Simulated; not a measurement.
Ta4In under compression: one row to predict

The structure comes from a proposed guess, relaxed at this level; another structure or a mixture of phases may lie lower.

The calculation used DFT PBE, scalar-relativistic, plane waves, PAW. Cutoff 420 eV, Γ-centred 12×12×12 mesh (5-atom cell), Gaussian smearing of 0.10 eV, no spin polarisation.

Space group I4/mmm (No. 139). a = 3.450 Å, b = 3.450 Å, c = 15.869 Å, α = 90.00°, β = 90.00°, γ = 90.00°
```csv
atom,site,symmetry,x,y,z
Ta,4e,4mm,0.0000,0.0000,0.1995
Ta,4e,4mm,0.5000,0.5000,0.1055
In,2a,4/mmm,0.0000,0.0000,0.0000
```

The cell was set to several volumes, with shape and atoms relaxed at each where symmetry leaves them free. Pressure is positive in compression, and energies count from the lowest row. No row has a gap on its mesh.

```tsv
row	V (Å³/atom)	P (GPa)	ΔE (meV/atom)
1	16.624	27.69	175.4
2	17.191	?	?
3	17.758	11.69	39.1
4	18.324	5.37	9.2
5	18.891	-0.02	0.0
6	19.458	-4.56	8.4
7	20.024	-8.33	31.6
8	20.780	-12.26	80.8
```

**Question.** Find B = −V·ΔP/ΔV from rows 4 and 6 and from rows 1 and 3, and from the two its slope B′ and its value B0 at zero pressure.

**Answer.** Rows 4 and 6 give −(18.324 + 19.458)/2 × (-4.56 − (5.37))/(19.458 − 18.324) = 165.4 GPa at a mean pressure of 0.41 GPa. Rows 1 and 3 give −(16.624 + 17.758)/2 × (11.69 − (27.69))/(17.758 − 16.624) = 242.6 GPa at a mean pressure of 19.69 GPa. So B′ = (242.6 − 165.4)/(19.69 − (0.41)) = 4.00 and B0 = 165.4 − 4.00 × (0.41) = 163.8 GPa. A third-order Birch–Murnaghan fit to all the energies gives B0 = 163.3 GPa and B′ = 4.5.

**Question.** Estimate the pressure and energy of row 2.

**Answer.** From row 5, V0 = 18.891 × (1 + (-0.02)/163.8) = 18.889 Å³/atom. Murnaghan's form P = (B0/B′)·[(V0/V)^B′ − 1] gives (163.8/4.00) × [(18.889/17.191)^4.00 − 1] = 18.74 GPa; the computed pressure is 19.07 GPa, so the estimate is off by -0.33 GPa. The work of compression from row 3, with the mean of the two pressures, gives ΔE = 39.1 + (18.74 + 11.69)/2 × (17.758 − 17.191)/160.2 × 1000 = 93.0 meV/atom (1 eV/Å³ = 160.2 GPa); the computed value is 93.2 meV/atom.

Spin–orbit coupling, which can matter for Ta, is left out. All volumes keep the k mesh of the relaxed cell. A later test with randomly moved atoms came back to the same energy, though modes that don't fit the test's cell weren't probed.

Wall times with 5 atoms in the input, where recorded: PBE cell relaxation (2 runs), 13 to 45 s each; PBE fixed-volume relaxation (7 runs), 49 to 65 s each. They ran on one thread of AMD EPYC 9R45 (Zen 5). Launch command: `dft run input.yaml --threads 1 --pin off --max-ram 2560MiB --backend cpu --events-out ev --progress --plain --runs-dir out`. The times give a sense of scale, and aren't a controlled comparison. The hosts were shared, so the times are rough. The program was a development build.
